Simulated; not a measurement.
Molecular dynamics on a 1×1×1 supercell (3 atoms) of MoS₂ (CdCl2 type), relaxed with r2SCAN+rVV10. Forces come from PBEsol in a PAW code: a Langevin thermostat at fixed volume, 200 K, steps of 2 fs. Spin polarisation is off, nuclei are classical, and the run is far too short for thermal averages. The structure comes from a prototype and may be hypothetical.

```yaml
crystal:
  lattice:
    - [1.5965300421, 0.9217570496, 6.0772315024]
    - [-1.5965300421, 0.9217570496, 6.0772315024]
    - [0.0, -1.8435140992, 6.0772315024]
  atoms:
    - { symbol: Mo, position: [0.0, 0.0, 0.0] }
    - { symbol: S, position: [0.2474267352, 0.2474267352, 0.2474267352] }
    - { symbol: S, position: [0.7525732648, 0.7525732648, 0.7525732648] }
kpoints:
  mp_grid: { grid: [6, 6, 6] }
hamiltonian:
  xc: pbesol
scf:
  occupations: { method: fermi_dirac, width: 0.02 }
md:
  ensemble: nvt_langevin
  temperature: 200
  timestep: 2.0
  n_steps: 30
  initial_velocities: maxwell_boltzmann
  seed: 9199
```

Run as `dft run input.yaml --threads 4 --pin off --max-ram 3686MiB --backend cpu --events-out ev --progress --plain --runs-dir out`. It took 38 s on 4 threads of Arm Neoverse V2, on a shared host, load about 0.3 per core; peak host memory 0.49 GiB.

```
step  t (fs)  T (K)  free energy F from step 0 (meV/atom)  kinetic energy (meV/atom)  largest force (eV/Å)
   0       0    133                                   0.0                       17.2                  0.09
   1       2    137                                   0.2                       17.6                  0.13
   2       4    118                                   0.7                       15.2                  0.18
   3       6    127                                   1.3                       16.4                  0.26
   4       8    114                                   2.2                       14.7                  0.33
   5      10     88                                   3.2                       11.3                  0.39
   6      12    124                                   4.3                       16.0                  0.44
   7      14     96                                   5.5                       12.4                  0.49
   8      16     74                                   6.5                        9.6                  0.53
   9      18     78                                   7.3                       10.1                  0.55
  10      20     63                                   8.1                        8.1                  0.56
  11      22     71                                   8.7                        9.1                  0.58
  12      24     62                                   9.4                        8.0                  0.61
  13      26     49                                  10.0                        6.4                  0.64
  14      28     47                                  10.7                        6.1                  0.68
  15      30     67                                  11.5                        8.6                  0.73
  16      32     61                                  12.4                        7.9                  0.78
  17      34     47                                  13.2                        6.1                  0.84
  18      36     50                                  13.8                        6.5                  0.88
  19      38     49                                  14.6                        6.3                  0.91
  20      40     32                                  15.3                        4.1                  0.94
  21      42     43                                  15.8                        5.5                  0.96
  22      44     68                                  16.0                        8.7                  0.97
  23      46     73                                  16.1                        9.5                  0.98
  24      48     58                                  15.9                        7.5                  0.99
  25      50     92                                  15.4                       11.9                  0.97
  26      52    114                                  14.7                       14.7                  0.91
  27      54    105                                  14.1                       13.6                  0.85
  28      56    143                                  13.7                       18.4                  0.77
  29      58    160                                  13.4                       20.7                  0.68
  30      60    174                                  13.8                       22.5                  0.68
```

The temperature starts at 133 K, is lowest at step 20 (32 K, 40 fs) and ends at 174 K. The atoms start on their lattice sites with kinetic energy alone, so much of it first passes into potential energy. The first value is 2/3 of the setting, since velocities are drawn without the motion of the centre of mass and T is counted over all atoms. By the last step the atoms have moved 0.05 Å in the root mean square, the drift of the whole cell taken out, 0.07 Å at most.

Positions (Å) and forces (eV/Å) at step 30:
```
Mo   0.002   0.003  -0.008    -0.136   0.241   0.543
S    0.024   0.014   4.553    -0.332   0.036  -0.591
S   -0.074   0.055  13.715     0.468  -0.277   0.048
```
